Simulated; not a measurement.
# Y2C3: stable or not

The cell was found from a structure generator's guess, not taken from experiment.

Theory: DFT PBE, scalar-relativistic, plane waves, PAW. Cutoff 420 eV, Γ-centred 10×10×8 mesh (5-atom cell), Gaussian smearing of 0.10 eV, no spin polarisation.

```cif
data_structure
_symmetry_space_group_name_H-M 'C2/m'
_symmetry_Int_Tables_number 12
_cell_length_a 5.2587
_cell_length_b 5.1951
_cell_length_c 5.3066
_cell_angle_alpha 90.000
_cell_angle_beta 103.250
_cell_angle_gamma 90.000
_cell_volume 141.11
loop_
_atom_site_label
_atom_site_type_symbol
_atom_site_symmetry_multiplicity
_atom_site_Wyckoff_symbol
_atom_site_fract_x
_atom_site_fract_y
_atom_site_fract_z
_atom_site_occupancy
Y1 Y 4 i 0.70408 0.50000 0.79179 1
C1 C 4 i 0.18324 0.50000 0.72892 1
C2 C 2 d 0.00000 0.50000 0.50000 1
```

The zero of energy is the elements' standard structures at the same level; no fitted shifts are applied.

Task: These tests were run: energy against the elements; random kick, then relaxation without symmetry; phonons on a 2×2×1 q mesh. What do they show?

Result:

```
                                         test                                                                                    result
                  energy against the elements                                                                             −0.26 eV/atom
random kick, then relaxation without symmetry                                                                                   returns
                    phonons on a 2×2×1 q mesh  no imaginary mode on the mesh, but the interpolation dips to 64i cm⁻¹ between its points
```

It fails none of these tests outright. Other phases of the system weren't compared here, so this isn't yet thermodynamic stability. Undecided within the accuracy: phonons on a 2×2×1 q mesh.

The reference form of C is held partly by dispersion forces, which this level lacks. The kick test ran on a coarse mesh. The run for the phonons used a 10×10×8 k mesh and Fermi–Dirac smearing of 0.15 eV.

Wall-clock times, where recorded: PBE single point (3 runs, 5 atoms), 2.8 to 15 s each; PBE cell relaxation (2 runs, 5 atoms), 27 s to 1.9 min each; PBE phonon run, 17 min. They ran on one thread of Arm Neoverse V2. Launch command: `dft run input.yaml --threads 1 --pin off --max-ram 2560MiB --backend cpu --events-out ev --progress --plain --runs-dir out`. The times give a sense of scale, and aren't a controlled comparison. The hosts were shared, and the program was a development build.
